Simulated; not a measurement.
BeBr2 in the CdCl2-type structure was relaxed with 3 functionals, cell and atoms free, the symmetry of the start kept (meshes: PBE-D3(BJ) 8×8×8, r2SCAN+rVV10 8×8×8, PBE-D4 8×8×8). Values at 0 K without nuclear motion; spin polarisation is off, and the phase may be a hypothetical one.

The PBE-D4 result:
```cif
data_structure
_symmetry_space_group_name_H-M 'P 1'
_symmetry_Int_Tables_number 1
_cell_length_a 6.4855
_cell_length_b 6.4855
_cell_length_c 6.4855
_cell_angle_alpha 31.041
_cell_angle_beta 31.041
_cell_angle_gamma 31.041
_cell_volume 64.35
loop_
_atom_site_label
_atom_site_type_symbol
_atom_site_fract_x
_atom_site_fract_y
_atom_site_fract_z
_atom_site_occupancy
Be1 Be 0.00000 0.00000 0.00000 1
Br1 Br 0.25955 0.25955 0.25955 1
Br2 Br 0.74045 0.74045 0.74045 1
```

Space group R-3m (No. 166), trigonal; conventional cell a = 3.471 Å, c = 18.504 Å, 21.45 Å³ an atom. Be has 6 Br at 2.42 Å; Br has 3 Be at 2.42 Å.

Problem. What lattice does r2SCAN+rVV10 give?

Solution. a = 3.486 Å, c = 18.339 Å; the volume differs by 0.0 % from PBE-D4's. Be is surrounded by 6 Br at 2.43 Å; Br is surrounded by 3 Be at 2.43 Å.

Problem. What lattice does PBE-D3(BJ) give?

Solution. a = 3.466 Å, c = 18.386 Å; the volume differs by -0.9 % from PBE-D4's. Be has 6 Br at 2.42 Å; Br has 3 Be at 2.42 Å.

Wall times with 3 atoms in the input: PBE band structure, 1.8 s; PBE-D4 relaxation, 6.2 s; PBE-D3(BJ) relaxation, 9.3 s; r2SCAN+rVV10 relaxation, 27 s. They ran on 2 threads of Arm Neoverse V2. This isn't a like-for-like benchmark. The hosts were shared with other jobs. The program was a development build.
